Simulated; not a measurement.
Input, command and steps of a relaxation.

```yaml
crystal:
  lattice:
    - [3.7459729906, 0.0, 0.0]
    - [1.3479469975, 4.3516078347, 0.0]
    - [0.3135841506, 1.2964675446, 4.0694524306]
  atoms:
    - { symbol: Li, position: [0.6567026518, 0.3578896554, 0.7137518124] }
    - { symbol: Li, position: [0.6976946047, 0.159451547, 0.1588202451] }
    - { symbol: Li, position: [0.1468125408, 0.3861528346, 0.9807724126] }
    - { symbol: P, position: [0.075344513, 0.6920969413, 0.4058238347] }
basis:
  ecutwfc: 420
kpoints:
  mp_grid: { grid: [6, 4, 4] }
hamiltonian:
  xc: pbe
scf:
  occupations: { method: gaussian, width: 0.1 }
  lower_state_search: "off"
output:
  forces: true
  stress: true
  eigenvalues: true
relax:
  adjacent_minimum: "off"
  f_tol: 0.04
  max_steps: 70
  cell: { stress_tol: 0.4 }
```

```bash
dft run input.yaml --threads 1 --pin off --max-ram 2560MiB --backend cpu --events-out ev --progress --plain --runs-dir out
```

Level of theory: DFT PBE, scalar-relativistic, plane waves, PAW.

Of 14 frames 9 are shown, positions in Å and forces in eV/Å; the SCF threshold varies from step to step. Steps run on the plane waves of an earlier cell, with a Pulay correction in the pressure. The basis is chosen afresh for the last frame, the zero of the energies, and at times for earlier ones too; energy and pressure step there, also at an unchanged geometry. Here that happened at step 12 (-2 meV/atom, 0.2 GPa); the frames before carry an error of that size.

```xyz
4
Lattice="3.7460 0.0000 0.0000 1.3479 4.3516 0.0000 0.3136 1.2965 4.0695" Properties=species:S:1:pos:R:3:forces:R:3 pbc="T T T" step=1 free_energy_over_end_meV_per_atom=1166.15 pressure_GPa=6.26
Li    3.1662    2.4828    2.9046    0.4992   -0.0113   -3.5739
Li    2.8783    0.8998    0.6463   -0.5448   -0.1981    2.8704
Li    1.3780    2.9519    3.9912   -0.6525    1.6806    0.5173
P     1.3424    3.5379    1.6515    0.6981   -1.4712    0.1862
4
Lattice="3.9111 -0.0072 0.0607 1.3990 4.1724 0.0661 0.3909 1.2846 4.0535" Properties=species:S:1:pos:R:3:forces:R:3 pbc="T T T" step=2 free_energy_over_end_meV_per_atom=835.85 pressure_GPa=5.17
Li    3.3731    2.3816    2.8530    0.5473   -0.0245   -2.4162
Li    2.9504    0.8667    0.7730   -0.6566   -0.2340    2.1395
Li    1.4659    2.9979    4.0479   -0.5408    1.0151    0.1257
P     1.4918    3.3021    1.6848    0.6501   -0.7564    0.1510
4
Lattice="4.0541 0.0213 0.2311 1.4836 3.9357 0.2594 0.5978 1.3369 4.0995" Properties=species:S:1:pos:R:3:forces:R:3 pbc="T T T" step=4 free_energy_over_end_meV_per_atom=372.80 pressure_GPa=2.33
Li    3.8042    2.2302    2.8988    0.6643   -0.1340   -0.7926
Li    2.8060    0.7855    1.1340   -0.8214   -0.6552    1.1409
Li    1.5825    3.1785    4.2035   -0.2768    0.3192   -0.1255
P     1.9165    3.1392    1.8033    0.4337    0.4701   -0.2228
4
Lattice="4.0830 0.0507 0.3044 1.5282 3.8516 0.3322 0.6901 1.3545 4.1198" Properties=species:S:1:pos:R:3:forces:R:3 pbc="T T T" step=5 free_energy_over_end_meV_per_atom=232.97 pressure_GPa=1.07
Li    3.9930    2.1855    2.9426    0.5710   -0.2451   -0.4791
Li    2.7014    0.7301    1.2789   -0.4919   -0.4551    0.8973
Li    1.6414    3.2146    4.2595   -0.1415    0.2141   -0.0352
P     2.0986    3.1553    1.8362    0.0625    0.4861   -0.3830
4
Lattice="4.0466 0.2866 0.5072 1.7891 3.8148 0.4145 0.9889 1.3468 4.0882" Properties=species:S:1:pos:R:3:forces:R:3 pbc="T T T" step=7 free_energy_over_end_meV_per_atom=71.12 pressure_GPa=0.40
Li    4.4203    2.1945    3.0845    0.0630   -0.0904   -0.0799
Li    2.6332    0.8431    1.6777    0.0077   -0.0897    0.3544
Li    1.9327    3.2765    4.2259   -0.1195    0.0593   -0.0746
P     2.4824    3.2673    1.7089    0.0488    0.1208   -0.1999
4
Lattice="4.0657 0.3166 0.5983 1.8308 3.8253 0.4452 1.0999 1.3472 3.9848" Properties=species:S:1:pos:R:3:forces:R:3 pbc="T T T" step=8 free_energy_over_end_meV_per_atom=44.91 pressure_GPa=-0.46
Li    4.4963    2.2069    3.1447   -0.0199   -0.0118    0.0484
Li    2.6653    0.8628    1.8500    0.0253   -0.0913    0.2055
Li    2.0499    3.2800    4.1060   -0.0529    0.0212   -0.1115
P     2.6042    3.2967    1.5553    0.0475    0.0818   -0.1423
4
Lattice="4.0729 0.3091 0.7734 1.8246 3.8124 0.4805 1.2881 1.3177 3.7202" Properties=species:S:1:pos:R:3:forces:R:3 pbc="T T T" step=10 free_energy_over_end_meV_per_atom=8.17 pressure_GPa=0.83
Li    4.5439    2.1754    3.2437   -0.0431    0.0334    0.1674
Li    2.7269    0.8353    2.0985   -0.0042   -0.0153   -0.2315
Li    2.2381    3.2439    3.7794    0.0138   -0.0056   -0.1641
P     2.7337    3.2927    1.2690    0.0336   -0.0125    0.2283
4
Lattice="4.0880 0.2802 0.7878 1.7966 3.7704 0.4464 1.2950 1.2691 3.7731" Properties=species:S:1:pos:R:3:forces:R:3 pbc="T T T" step=11 free_energy_over_end_meV_per_atom=2.22 pressure_GPa=0.04
Li    4.5311    2.1228    3.3288   -0.0029    0.0013    0.0042
Li    2.7339    0.7925    2.0785   -0.0031    0.0018   -0.0026
Li    2.2366    3.1748    3.7965    0.0050   -0.0017   -0.0019
P     2.7355    3.2348    1.2745    0.0010   -0.0015    0.0003
4
Lattice="4.1058 0.2804 0.8049 1.8032 3.7678 0.4472 1.3152 1.2633 3.7817" Properties=species:S:1:pos:R:3:forces:R:3 pbc="T T T" step=14 free_energy_over_end_meV_per_atom=0.00 pressure_GPa=0.02
Li    4.5592    2.1190    3.3499   -0.0004    0.0001    0.0005
Li    2.7524    0.7913    2.0919   -0.0001    0.0001   -0.0005
Li    2.2598    3.1664    3.8036    0.0005   -0.0001    0.0002
P     2.7500    3.2311    1.2806    0.0000   -0.0001   -0.0001
```

The start is a random arrangement. At the end the space group is Fm-3m (tolerance 0.05 Å).

Time: 80 s on 1 thread of Arm Neoverse V1, on a shared host, peak memory 0.35 GiB.

The k mesh is coarse.